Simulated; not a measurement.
**Structure relaxation of TlH₂**

Computed with DFT PBE, scalar-relativistic, plane waves, PAW. Cutoff 420 eV, Γ-centred k mesh, Gaussian smearing, no spin polarisation in the final step.

TlH₂ was placed on the tetragonal zirconia structure type (P4_2/nmc, No. 137), with Tl in place of Zr, H in place of O, at a guessed volume.

```yaml
crystal:
  lattice:
    - [3.94038, 0.00000, 0.00000]
    - [0.00000, 3.94038, 0.00000]
    - [0.00000, 0.00000, 5.67264]
  atoms:
    - { symbol: Tl, position: [0.00000, 0.00000, 0.00000] }
    - { symbol: Tl, position: [0.50000, 0.50000, 0.50000] }
    - { symbol: H, position: [0.00000, 0.50000, 0.20300] }
    - { symbol: H, position: [0.00000, 0.50000, 0.70300] }
    - { symbol: H, position: [0.50000, 0.00000, 0.29700] }
    - { symbol: H, position: [0.50000, 0.00000, 0.79700] }
```

Cell and atoms relax at zero pressure; the relaxation can't lower the symmetry of the start.

Energies over the elements count from the elements' standard structures at the same level (H₂ as a molecule), with no empirical corrections.

Q: Describe the relaxed structure.

A: It keeps P4_2/nmc (No. 137). The result has the tetragonal zirconia structure. Conventional cell: a = 3.936 Å, c = 5.756 Å. Around Tl lie 4 H at 2.07 Å; H has 2 Tl at 2.07 Å.

Space group P4_2/nmc:1 (No. 137). a = 3.936 Å, b = 3.936 Å, c = 5.756 Å, α = 90.00°, β = 90.00°, γ = 90.00°
```tsv
atom	site	symmetry	x	y	z
Tl	2a	-4m2	0.0000	0.0000	0.0000
H	4d	2mm.	0.0000	0.5000	0.1120
```

Q: What are its volume, energy, density and gap?

A: The volume per atom is 14.86 Å³. The density is 7.69 g/cm³. The energy over the elements is 0.54 eV/atom and the gap on the 10×10×8 mesh is 0 eV (a metal).

The final run used a 10×10×8 mesh on its 6-atom cell and 0.10 eV smearing. The k mesh leaves about 4 meV/atom of noise in metals. Spin–orbit coupling is left out. A later test with randomly moved atoms lowered the energy by 76 meV/atom on a coarse mesh, so it isn't stable against such moves and is likely a saddle point held by symmetry.

Cost: 5 runs of about 10 core-minutes in all, on Arm Neoverse V2 (shared hosts).